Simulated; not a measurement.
**FeF2, rutile type, relaxed**

Aim: in FeF2, rutile type, a structure type of another compound, with these elements put in, relax cell and atoms at 5 GPa, then read levels, charges and fields where it ends.

Computed, not measured: unnamed code, DFT, PBE, with U_eff = 6.25 eV on Fe d, collinear spin, plane waves, PAW.

### Step 1. Geometry

Symmetry: P4_2/mnm, No. 136, tetragonal system. The conventional cell has a = 4.845 Å, b = 4.845 Å, c = 3.185 Å, α = 90.00°, β = 90.00°, γ = 90.00°. Fe (site symmetry mmm) has 6 F at 2.08 Å as nearest neighbours. Around F (site symmetry m2m) lie 3 Fe at 2.08 Å.

Coordinates:

```
Fe F
1.0
     4.84514    0.00000    0.00000
     0.00000    4.84514    0.00000
     0.00000    0.00000    3.18496
Fe F
2 4
Direct
  0.00000 0.00000 0.00000
  0.50000 0.50000 0.50000
  0.30400 0.30400 0.00000
  0.69600 0.69600 0.00000
  0.80400 0.19600 0.50000
  0.19600 0.80400 0.50000
```

It starts from an earlier solution of the starting cell (checkpoint.read).

### Step 2. The relaxation

File input.yaml:

```yaml
crystal:
  lattice:
    - [4.84513667, 0.0, 0.0]
    - [0.0, 4.84513667, 0.0]
    - [0.0, 0.0, 3.18495871]
  atoms:
    - { symbol: Fe, position: [0.0, 0.0, 0.0], spin: 4.0 }
    - { symbol: Fe, position: [0.5, 0.5, 0.5], spin: -4.0 }
    - { symbol: F, position: [0.304, 0.304, 0.0] }
    - { symbol: F, position: [0.696, 0.696, 0.0] }
    - { symbol: F, position: [0.804, 0.196, 0.5] }
    - { symbol: F, position: [0.196, 0.804, 0.5] }
kpoints:
  mp_grid: { grid: [5, 5, 7], shift: [0, 0, 0] }
magnetization:
  spin_polarized: true
scf:
  occupations: { method: fermi_dirac }
  lower_state_search: "off"
hamiltonian:
  pseudopotentials: { kind: paw }
  xc: pbe
  hubbard:
    projectors: all-electron-ortho-atomic
    sites: [{ species: Fe, l: d, u_eff: 6.25 }]
basis:
  ecutwfc: 420
  fft_grid_basis: typed
relax:
  max_steps: 40
  cell: { p_target: 5.0 }
output:
  forces: true
  stress: true
  eigenvalues: true
  bader: true
  populations: true
  elf: true
  write_potential: true
  volumetric_format: npy
  dos:
    e_range: [-12, 8]
    de: 0.05
    projected: { site_lists: { F: [F], Fe: [Fe] } }
checkpoint:
  read: saved_state
```

On the command line:

```console
$ dft run input.yaml --threads 2 --pin off --max-ram 4096MiB --backend cpu --events-out ev --progress --plain --runs-dir out
```

Log, cut to the lines that bear on the results:

```text
Warning: checkpoint.read: basis.xc_grid differs: saved 1, current 2 (points along each axis for each point of the dense box; where the key is left out runs that use forces, runs that use the stress, dielectric runs by a finite field, finite-displacement phonons, runs of [...]
Warning: RAYON_NUM_THREADS=2 ignored (pool sized by the plan → 2); use --threads N
Fe: projections on atomic orbitals take those of the free atom [Ne] 3s2 3p6 3d6 4s2, of charge +0.00 (hamiltonian.pseudopotentials.projection_atoms); the dataset's partial waves leave at most 1.1e-6 of an orbital's norm unspanned inside its sphere
F: projections on atomic orbitals take those of the free atom [He] 2s2 2p5, of charge +0.00 (hamiltonian.pseudopotentials.projection_atoms); the dataset's partial waves leave at most 1.6e-8 of an orbital's norm unspanned inside its sphere
[...]
Pseudopotentials: kind: paw
Pseudopotential: Fe, paw, valence charge 16, recommended cutoff 420 eV (normal), Fe.paw
Pseudopotential: F, paw, valence charge 7, recommended cutoff 420 eV (normal), F.paw
Functional definition: PBE
[...]
Crystal: 6 atoms, lattice volume = 74.768 Å³
Basis set: ecut = 420 eV, 1447 PW (Γ), exchange–correlation on 72×72×48 points (8 copies of the dense FFT grid, shifted against one another)
Bands: 41, of which v1, the nominal top of the filled ones, is band 30 counted from 1 (29 counted from 0)
Symmetry: 8 space group operations
Space group: Cmmm (ITA 65), of the structure as read, at distance tolerance 4.2e-5 Å
Magnetic group: BNS 136.498 (UNI 1158), of the structure as read, at distance tolerance 4.2e-5 Å
k-points: 36 of 175
[...]
Starting moments: Σ|m| = 8 μB on 2 of 6 sites; this step starts from the density that it was given
[...]
SCF iter   1: F=—  HF=-12192.299407 eV  |F-HF|=—  |Δ(HF+E_count)|=         —  Δρ=1.61e-2 (↑1.60e-2 ↓1.61e-2)  dr2=2.59e-2  dr2_m=8.43e-2  M=0.000 μB ∫|m|=7.794 μB  β_m=1.00  ethr=4.29e-5  ⟨swp⟩=1.7  Hψ=13886  notcnv=0
[...]
spin=Collinear: Resta preconditioning applied to the charge; magnetization (m = ρ↑ − ρ↓) channel mixes plain (no charge-response kernel on spin).
[...]
spin-set hold released at iteration 5 (site moments contracting): the magnetisation degrees of freedom join the quasi-Newton model from the next iteration; the mixer history was flushed
[...]
the search or the solves at the SCF's close seem to have found levels that the self-consistency loop had missed (the run counts 2). By its estimate they hold under 1e-12 electrons; where the run keeps them, the occupations were computed again with them
[...]
relax step   1: F+E_penalty+E_count = -12193.14618864 eV  Δ(F+E_penalty+E_count) = +0.000e0 eV  max|allowed force component| = 3.067e-1 eV/Å  Δτ_max = 0.0000 Å  P = +5.605 GPa  Ω = 74.768 Å³  (10 SCF iters, dr2 threshold 1.00e-7 eV, accepted)
[...]
relax step   3: F+E_penalty+E_count = -12193.19196545 eV  Δ(F+E_penalty+E_count) = -7.940e-3 eV  max|allowed force component| = 8.279e-3 eV/Å  Δτ_max = 0.0243 Å  P = +6.239 GPa  Ω = 73.735 Å³  energy of the carried Pulay correction = +4.306e-3 eV  (6 SCF iters, dr2 threshold 6.00e-7 eV, accepted)
[...]
relax step   4: F+E_penalty+E_count = -12193.21547749 eV  Δ(F+E_penalty+E_count) = -2.351e-2 eV  max|allowed force component| = 2.817e-4 eV/Å  Δτ_max = 0.0007 Å  P = +5.000 GPa  Ω = 74.495 Å³  energy of the carried Pulay correction = +1.131e-3 eV  (6 SCF iters, dr2 threshold 6.00e-7 eV, accepted)
[...]
```

### Step 3. More of the same log

The log, continued:

```text
iter 1 solved again at ethr=1.71e-7 eV; its pass at ethr=3.10e-3 eV (dr2=1.02e-4 eV) is discarded
SCF iter   1: F=—  HF=-12193.213958 eV  |F-HF|=—  |Δ(HF+E_count)|=         —  Δρ=3.26e-4 (↑3.26e-4 ↓3.26e-4)  dr2=1.70e-5  dr2_m=6.81e-6  M=0.000 μB ∫|m|=7.778 μB  β_m=0.30  ethr=1.71e-7  ⟨swp⟩=3.0  Hψ=17918  notcnv=0
preconditioner: auto → Resta (q_TF=auto, 2.632 Å⁻¹)  ε∞=4.1  [insulator: Δε(μ)=4.247 eV  Ē_g=16.095 eV  σ=0.100 eV  W_gap=1.00  n_scr=18 (ndim 8)  ℏωp=28.5 eV  f_vac=0.150  D(μ)=0.00/eV (n_scr^D=0)  ε∞_Penn≈4.1]
spin=Collinear: Resta preconditioning applied to the charge; magnetization (m = ρ↑ − ρ↓) channel mixes plain (no charge-response kernel on spin).
SCF iter   2: F=—  HF=-12193.216459 eV  |F-HF|=—  |Δ(HF+E_count)|=   2.50e-3  Δρ=2.29e-4 (↑2.29e-4 ↓2.29e-4)  dr2=8.11e-6  dr2_m=3.38e-6  M=-0.000 μB ∫|m|=7.778 μB  β_m=0.62  ethr=2.83e-8  ⟨swp⟩=2.2  Hψ=3667  notcnv=0
SCF iter   3: F=—  HF=-12193.218821 eV  |F-HF|=—  |Δ(HF+E_count)|=   2.36e-3  Δρ=3.04e-5 (↑3.04e-5 ↓3.03e-5)  dr2=7.73e-7  dr2_m=4.90e-8  M=0.000 μB ∫|m|=7.778 μB  β_m=0.58  ethr=1.35e-8  ⟨swp⟩=2.0  Hψ=4536  notcnv=0
SCF iter   4: F=—  HF=-12193.218836 eV  |F-HF|=—  |Δ(HF+E_count)|=   1.53e-5  Δρ=9.05e-6 (↑9.05e-6 ↓9.03e-6)  dr2=5.30e-8  dr2_m=2.26e-8  M=0.000 μB ∫|m|=7.778 μB  β_m=0.79  ethr=1.29e-9  ⟨swp⟩=2.1  Hψ=4072  notcnv=0
SCF iter   5: F=—  HF=-12193.218837 eV  |F-HF|=—  |Δ(HF+E_count)|=   4.63e-7  Δρ=6.85e-6 (↑6.85e-6 ↓6.85e-6)  dr2=2.83e-8  dr2_m=1.43e-8  M=-0.000 μB ∫|m|=7.778 μB  β_m=0.89  ethr=8.84e-11  ⟨swp⟩=2.0  Hψ=5112  notcnv=0
SCF iter   6: F=—  HF=-12193.218837 eV  |F-HF|=—  |Δ(HF+E_count)|=   2.12e-7  Δρ=4.66e-6 (↑4.66e-6 ↓4.66e-6)  dr2=2.49e-8  dr2_m=3.60e-9  M=0.000 μB ∫|m|=7.778 μB  β_m=0.95  ethr=4.72e-11  ⟨swp⟩=2.0  Hψ=5112  notcnv=0
SCF iter   7: F=—  HF=-12193.218837 eV  |F-HF|=—  |Δ(HF+E_count)|=   6.09e-8  Δρ=1.96e-6 (↑1.95e-6 ↓1.96e-6)  dr2=8.14e-9  dr2_m=1.19e-10  M=0.000 μB ∫|m|=7.778 μB  β_m=0.97  ethr=4.16e-11  ⟨swp⟩=2.0  Hψ=5112  notcnv=0
SCF iter   8: F=—  HF=-12193.218837 eV  |F-HF|=—  |Δ(HF+E_count)|=   3.81e-9  Δρ=3.83e-7 (↑3.81e-7 ↓3.83e-7)  dr2=4.41e-10  dr2_m=1.18e-11  M=0.000 μB ∫|m|=7.778 μB  β_m=0.99  ethr=1.36e-11  ⟨swp⟩=2.0  Hψ=4116  notcnv=0
SCF iter   9: F=—  HF=-12193.218837 eV  |F-HF|=—  |Δ(HF+E_count)|=  5.57e-10  Δρ=2.09e-7 (↑2.09e-7 ↓2.05e-7)  dr2=1.22e-10  dr2_m=6.08e-13  M=0.000 μB ∫|m|=7.778 μB  β_m=0.99  ethr=1.00e-12  ⟨swp⟩=2.0  Hψ=4587  notcnv=0
SCF iter  10: F=-12193.218837 eV  HF=-12193.218837 eV  |F-HF|=9.09e-12  |Δ(HF+E_count)|=  4.55e-11  Δρ=7.51e-8 (↑7.51e-8 ↓7.34e-8)  dr2=8.68e-12  dr2_m=1.14e-13  M=0.000 μB ∫|m|=7.778 μB  ethr=1.00e-12  ⟨swp⟩=5.0  Hψ=11306  notcnv=0
SCF 5 converged in 10 iterations: F = -12193.218837 eV  dr2 = 8.68e-12
relax step   5: F+E_penalty+E_count = -12193.21883694 eV  Δ(F+E_penalty+E_count) = -3.359e-3 eV  max|allowed force component| = 9.460e-4 eV/Å  Δτ_max = 0.0000 Å  P = +5.064 GPa  Ω = 74.495 Å³  stress off target by 4.78e-1 GPa  SCF on the basis re-selected at this cell (its energy is not comparable with the rows above)  (10 SCF iters)
[... 13 lines left out ...]
relax step   6: F+E_penalty+E_count = -12193.21929167 eV  Δ(F+E_penalty+E_count) = -4.547e-4 eV  max|allowed force component| = 4.017e-3 eV/Å  Δτ_max = 0.0044 Å  P = +5.001 GPa  Ω = 74.482 Å³  energy of the carried Pulay correction = +1.285e-4 eV  (6 SCF iters, dr2 threshold 5.72e-7 eV, accepted)
[... 12 lines left out ...]
relax step   7: F+E_penalty+E_count = -12193.21907750 eV  Δ(F+E_penalty+E_count) = +2.142e-4 eV  max|allowed force component| = 3.889e-3 eV/Å  Δτ_max = 0.0000 Å  P = +5.001 GPa  Ω = 74.482 Å³  stress off target by 2.50e-2 GPa  SCF on the basis re-selected at this cell (its energy is not comparable with the rows above)  (8 SCF iters)
basis re-selected at this cell: Δ(F+E_penalty+E_count) = +2.142e-4 eV, ΔP = -0.000 GPa vs the last step (what re-selecting the basis moved, of the pressure what is left beyond the Pulay correction that the steps carried, after the strain that the cell walked since its last selection, with what the two solves' SCF thresholds leave and, on support functions, any second-order correction that the steps lacked; it is no measure of the basis error at this ecutwfc). This SCF's stress stands 2.50e-2 GPa from its target on what of the cell is left free (relax.cell.stress_tol is 5.00e-2 GPa) and its largest allowed force component is 3.89e-3 eV/Å (relax.f_tol is 1.00e-2 eV/Å): within both
SCF converged after 8 iterations
Magnetization: 0.0000 μB (30.0000 up, 30.0000 down)
Absolute magnetization: 7.7813 μB (∫|ρ↑−ρ↓|, with the PAW one-centre terms)
Spin contamination: 3.9933 ħ² per cell (⟨S²⟩ above its minimum at these occupations)
Per-site moments (μB) at R_I (Å): [(3.446953305318487, 0.8316073110270232), (-3.4469529127422494, 0.8316071128778941), (-0.0074722038960851915, 0.8316073110270232), (-0.007472203896085296, 0.8316073110270232), (0.00747215630047342, 0.8316071128778941), (0.007472156300473378, 0.8316071128778941)]
Free energy (F): -12193.219077 eV
Harris-Foulkes:  -12193.219077 eV  (|F-HF|=2.55e-11)
Internal energy: -12193.219077 eV  (E = F + TS)
E sigma→0 (E₀):  -12193.219077 eV
Fermi energy:    7.410280 eV
--- Per-component energies (eV) ---
  E_band       = -931.932296
  E_kinetic    = 1499.870015
  E_local      = -8159.453621  (includes V_loc(G=0)·N_el)
  E_nonlocal   = 764.607043
  E_hartree    = 3289.351704
  E_xc         = -544.316350
  E_vxc        = -698.203603  (∫ρ·V_xc dr)
  E_hubbard    = 1.166174  (on-site DFT+U / exact-exchange correction)
  E_vhub       = -36.206196  (the Hubbard potential's part of the band-sum identity)
  E_paw        = -3548.802931  (= ΣΔE_a)
  E_vpaw       = -881.258935  (= ΣTr[D̂ρ^β])
  E_aug_tail   = 0.009863  (compensation charges beyond the density's cutoff)
  E_ewald      = -5495.650974
  E_smearing   = -0.000000  (= −TS)
  E_closure    = 0.000000  (closes the sum)
  Σ components = -12193.219077   (vs F -12193.219077, Δ=0.00e0)
--- Forces (eV/Å), atoms counted from 1 ---
  atom   1  Fe     0.00000000     0.00000000     0.00000000
  atom   2  Fe     0.00000000     0.00000000     0.00000000
  atom   3  F     -0.00388943    -0.00388943     0.00000000
  atom   4  F      0.00388943     0.00388943     0.00000000
  atom   5  F     -0.00388511     0.00388511     0.00000000
  atom   6  F      0.00388511    -0.00388511     0.00000000
  max |Σ_I F_I| component: 1.30e-18 eV/Å
--- Stress (GPa, compression-positive) ---
        4.988364      -0.000015       0.000000
       -0.000015       4.988364       0.000000
        0.000000       0.000000       5.024982
  P = ⅓ Tr σ = 5.0006 GPa (50.006 kbar)
--- Band table (eV; the first three rows and the last of 72) ---
  k-point 0 ↑: bands = ["-82.1145", "-77.7450", "-49.2535", "-47.7969", "-47.4271", "-44.2628", "-43.7788", "-43.6430", "-16.8824", "-16.2825", "-16.2408", "-16.2292", "-1.0673", "-0.6132", "-0.1859", "-0.1398", "0.4712", "1.6349", "1.6422", "1.7070", "2.5622", "2.5623", "2.6664", "2.7787", "3.1382", "3.1480", "3.4638", "3.5368", "4.5283", "5.0032", "9.3353", "11.2546", "11.5066", "11.5833", "12.8070", "14.6640", "14.8790", "16.3143", "18.0655", "19.4818", "19.8168"]
[... 3 lines left out ...]
Occupation matrices written to <dir>
--- Relaxed structure (5 steps of the walk, 5 accepted, 2 SCFs on fresh bases) ---
  F+E_penalty+E_count = -12193.21907750 eV   max|allowed force component| = 3.889e-3 eV/Å   (the final SCF, on the basis selected at the relaxed cell)
  cell:  # Å, volume = 74.4817 Å³
    - [4.742557897902787, 2.2495244339960035e-7, 0.0]
    - [2.2495244339960035e-7, 4.742557897902787, 0.0]
    - [0.0, 0.0, 3.3114972488980094]
  atoms:
    - { symbol: Fe, position: [1.2680369469848622e-19, 1.044265721046357e-19, 0.0] }
    - { symbol: Fe, position: [0.5, 0.5, 0.5] }
    - { symbol: F, position: [0.3005845719743388, 0.3005845719743388, 0.0] }
    - { symbol: F, position: [0.6994154280256613, 0.6994154280256613, 0.0] }
    - { symbol: F, position: [0.800584528868395, 0.1994154711316049, 0.5] }
    - { symbol: F, position: [0.1994154711316049, 0.800584528868395, 0.5] }
--- Löwdin populations: 6 sites ---
  site symbol       q [e]    m [muB]
     0     Fe     14.5719     3.7974
     1     Fe     14.5719    -3.7974
     2      F      7.6647    -0.0098
     3      F      7.6647    -0.0098
     4      F      7.6647     0.0098
     5      F      7.6647     0.0098
  spilling = 0.003293 (of n_electrons = 60.000000)
--- Bader charges: 6 sites ---
  site symbol  charge [e]  shift [e]    m [muB]
     0     Fe      1.5914     0.0009     3.7630
     1     Fe      1.5914     0.0009    -3.7630
     2      F     -0.7957     0.0005    -0.0095
     3      F     -0.7957     0.0005    -0.0095
     4      F     -0.7957     0.0005     0.0095
     5      F     -0.7957     0.0005     0.0095
  estimated error of the sums over rays = 2.4e-4 e
```

Run time: 2.3 min. Hardware: 2 threads of Arm Neoverse N1, shared host; peak memory 0.59 GiB.

Relaxation path:

| step | energy from step 1 (eV/cell) | largest force component (eV/Å) | pressure (GPa) | volume (Å³) |
| --- | --- | --- | --- | --- |
| 1 | 0.0000 | 0.3067 | 5.61 | 74.77 |
| 2 | -0.0378 | 0.2361 | 5.23 | 74.72 |
| 3 | -0.0458 | 0.0083 | 6.24 | 73.73 |
| 4 | -0.0693 | 0.0003 | 5.00 | 74.50 |
| 5 | -0.0726 | 0.0009 | 5.06 | 74.50 |
| 6 | -0.0731 | 0.0040 | 5.00 | 74.48 |
| 7 | -0.0729 | 0.0039 | 5.00 | 74.48 |

Step 1 is the start. Steps 5, 7 repeat the geometry before on a plane-wave basis chosen anew for that cell, so the energy can jump there without any move; the table keeps such jumps.

| input's cell | before | after | change |
| --- | --- | --- | --- |
| a (Å) | 4.845 | 4.743 | -2.1 % |
| b (Å) | 4.845 | 4.743 | -2.1 % |
| c (Å) | 3.185 | 3.311 | +4.0 % |
| volume (Å³/atom) | 12.46 | 12.41 | -0.4 % |

The largest move, 0.02 Å, apart from the change of the cell, is shared by several atoms, F5 among them.

At a target of 5 GPa the walk lowers the enthalpy E + PV, so the energy alone may rise.

### Step 4. Total and projected density of states

Counts of states in windows (eV from the Fermi level; tetrahedra), total and projected:

| from | to | total | up | down | F p | Fe d |
| --- | --- | --- | --- | --- | --- | --- |
| -9.0 | -8.0 | 1.86 | 0.93 | 0.93 | 0.79 | 1.02 |
| -8.0 | -7.0 | 6.90 | 3.45 | 3.45 | 3.09 | 3.57 |
| -7.0 | -6.0 | 4.07 | 2.04 | 2.04 | 2.59 | 1.32 |
| -6.0 | -5.0 | 6.77 | 3.38 | 3.38 | 5.85 | 0.75 |
| -5.0 | -4.0 | 10.24 | 5.12 | 5.12 | 7.81 | 2.34 |
| -4.0 | -3.0 | 3.57 | 1.78 | 1.78 | 2.13 | 1.37 |
| -3.0 | -2.0 | 2.59 | 1.29 | 1.29 | 0.66 | 1.90 |
| -2.0 | -1.0 | 0.00 | 0.00 | 0.00 | 0.00 | 0.00 |
| -1.0 | 0.0 | 0.00 | 0.00 | 0.00 | 0.00 | 0.00 |
| 0.0 | 1.0 | 0.00 | 0.00 | 0.00 | 0.00 | 0.00 |
| 1.0 | 2.0 | 0.00 | 0.00 | 0.00 | 0.00 | 0.00 |
| 2.0 | 3.0 | 0.13 | 0.07 | 0.07 | 0.01 | 0.01 |
| 3.0 | 4.0 | 3.83 | 1.91 | 1.91 | 0.11 | 3.28 |
| 4.0 | 5.0 | 3.41 | 1.71 | 1.71 | 0.23 | 2.64 |
| 5.0 | 6.0 | 2.29 | 1.14 | 1.14 | 0.17 | 1.47 |

On the mesh the valence top lies at -2.33 eV and the conduction bottom at 1.93 eV on this scale.

### Step 5. Populations, charges, moments

By element, from the tables in the log (a charge is positive for electrons lost): Löwdin charges also hold the electrons that the projection spills.

| element | atoms | Bader charge (e) | Bader volume (Å³) | Löwdin charge (e) | Bader moment, size (μB) |
| --- | --- | --- | --- | --- | --- |
| Fe | 2 | +1.59 | 10.0 | +1.43 | 3.76 |
| F | 4 | -0.80 | 13.6 | -0.66 | 0.01 |

The Löwdin projection spills 0.3 % of the electrons and depends on the orbitals chosen; where it disagrees with Bader's partition, neither is an observable.

Eigenvalues of the corrected shells' occupation matrices:

| atom | shell | spin | eigenvalues |
| --- | --- | --- | --- |
| Fe1 | d | up | 0.99 1.00 1.00 1.00 1.00 |
| Fe1 | d | down | 0.02 0.02 0.05 0.08 1.00 |
| Fe2 | d | up | 0.02 0.02 0.05 0.08 1.00 |
| Fe2 | d | down | 0.99 1.00 1.00 1.00 1.00 |

The main site moments: Fe1 up, Fe2 down.

### Step 6. Maps of the fields

Maps in the plane spanned by a and b at height 0.500 along c (axes of the input's cell), one cell: a runs left to right (14 points from zero), b bottom to top (14 points), 90° apart. Inside the augmentation spheres the fields are the smooth ones.

Valence density. Ten steps from '0' (0.02 e/Å³) to '9' (35.90 e/Å³), finer at the low end (step k begins (100^(k/10) - 1)/99 of the way up):
```
01332100000000
13675200000000
13776200000000
02564211100000
01222134310000
00001368731000
00001489841000
00001378631000
00000134312221
00000011124652
10000000026773
10000000025763
00000000012331
00110000000110
```

Spin density. Values in e/Å³, 14 rows by 14 columns:
```
 0.00 -0.01  0.00  0.00  0.00  0.00  0.00  0.00  0.00  0.00  0.00  0.00  0.00  0.00
 0.00  0.00  0.04  0.04  0.00  0.00  0.00  0.00  0.00  0.00  0.00  0.00  0.00  0.00
 0.00  0.00  0.04 -0.03 -0.03  0.00 -0.01 -0.02 -0.01  0.00  0.00  0.00  0.00  0.00
 0.00  0.00  0.00 -0.03  0.01 -0.01 -0.08 -0.10 -0.04  0.00  0.00  0.00  0.00  0.00
 0.00  0.00  0.00  0.00 -0.01 -0.12 -0.49 -0.71 -0.14 -0.01  0.00  0.00  0.00  0.00
 0.00  0.00  0.00 -0.01 -0.08 -0.49 -2.67 -4.33 -0.87 -0.14 -0.04 -0.01  0.00  0.00
 0.00  0.00  0.00 -0.02 -0.10 -0.71 -4.33 -9.57 -4.33 -0.71 -0.10 -0.02  0.00  0.00
 0.00  0.00  0.00 -0.01 -0.04 -0.14 -0.87 -4.33 -2.67 -0.49 -0.08 -0.01  0.00  0.00
 0.00  0.00  0.00  0.00  0.00 -0.01 -0.14 -0.71 -0.49 -0.12 -0.01  0.00  0.00  0.00
 0.00  0.00  0.00  0.00  0.00  0.00 -0.04 -0.10 -0.08 -0.01  0.01 -0.03  0.00  0.00
 0.00  0.00  0.00  0.00  0.00  0.00 -0.01 -0.02 -0.01  0.00 -0.03 -0.03  0.04  0.00
 0.00  0.00  0.00  0.00  0.00  0.00  0.00  0.00  0.00  0.00  0.00  0.04  0.04  0.00
 0.00  0.00  0.00  0.00  0.00  0.00  0.00  0.00  0.00  0.00  0.00  0.00  0.00 -0.01
 0.00  0.00  0.00  0.00  0.00  0.00  0.00  0.00  0.00  0.00  0.00  0.00  0.00  0.00
```

Atoms within 0.2 Å of the plane, in fractions of a and b: Fe at (0.50, 0.50), F at (0.80, 0.20), F at (0.20, 0.80).

At the density minimum on some short contacts:

| contact | length (Å) | minimum at (fraction) | density (e/Å³) | ELF |
| --- | --- | --- | --- | --- |
| Fe1–F3 | 2.016 | 0.50 | 0.491 | 0.11 |

### Step 7. What came out

| quantity | value |
| --- | --- |
| moves | 4 |
| largest move | 0.02 Å (F) |
| space group (0.01 Å), before / after | P4_2/mnm / P4_2/mnm |
| cell | a = 4.743 Å, b = 4.743 Å, c = 3.311 Å, α = 90.00°, β = 90.00°, γ = 90.00° |
| volume | 12.41 Å³/atom (-0.4 %) |
| pressure at the end | 5.00 GPa |
| gap (mesh) | 4.25 eV, indirect |
| least direct gap | 4.33 eV |
| Bader charges | Fe +1.59, F -0.80 e |
| net moment | 0.00 μB per cell |
| largest moment | 3.76 μB on Fe (Bader basin) |

In words: The volume shrank by 0.4 %, and the largest move of an atom is 0.02 Å apart from the change of the cell. The run held to 8 symmetry operations, so a lower structure without them is not ruled out. There is a gap of 4.25 eV, with the least direct gap at 4.33 eV; within 0.7 eV of the edges the states project mainly on Fe d (73 %) and F p (25 %) below and Fe s (74 %) and F s (17 %) above. Fe loses most charge (+1.59 e on average) and F gains most (-0.80 e). The moments, up to 3.76 μB on Fe, are compensated: the net moment is 0.00 μB per cell against 7.78 μB of absolute spin density.

Caveats: one start, so the state may not be the lowest; gaps of Fe, Co and Ni magnets can come out low on these datasets.
